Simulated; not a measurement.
# Formation energy of GdRh

```
CELL_PARAMETERS angstrom
3.46335 0.00000 0.00000
0.00000 3.46335 0.00000
0.00000 0.00000 3.46335
ATOMIC_POSITIONS crystal
Gd 0.00000 0.00000 0.00000
Rh 0.50000 0.50000 0.50000
```

The cell comes from a relaxation on PAW files under the same functional, begun from a database entry that needn't be the ground state.

All numbers are PBE results (scalar-relativistic) from the program, with a Γ-centred 12×12×12 k mesh, Fermi–Dirac smearing of 0.05 eV, spin-polarised from start moments Gd1 7 μB. Methods: LAPW: all electrons, basis error target 0.5 meV/atom; PAW: frozen-core files, cutoff 420 eV.

The elements are taken as Gd hcp, Rh fcc, each relaxed on PAW files under the same functional and computed by the same method as the compound; zero-point and thermal terms are left out.

The open f shell is treated without a Hubbard term, so these are results of the method, and the state needn't be the lowest. Spin–orbit coupling is left out, which matters for the heavy atoms.

Question: Give the formation energy by each method, with the residual pressure at this cell and the LAPW gap.

Answer: 

```csv
method,ΔE(formation) (eV/atom),P at this cell (GPa),gap (eV)
LAPW,-0.764,-0.01,0.00
PAW,-0.764,0.00,–
```

Question: Give the LAPW value for one formula unit in kJ/mol.

Answer: -0.764 eV/atom × 2 atoms × 96.485 kJ/(mol·eV) = -147.4 kJ/mol, at zero temperature and without zero-point motion.

Of two timed runs behind this (inputs of 2 atoms), the shorter needed 40 s of wall time and the longer 4.4 min, on one thread of Arm Neoverse N1. Launch command: `dft run input.yaml --threads 1 --pin off --max-ram 3072MiB --backend cpu --events-out ev --progress --plain --runs-dir out`. The hosts were shared, so the times are rough. The program was a development build.
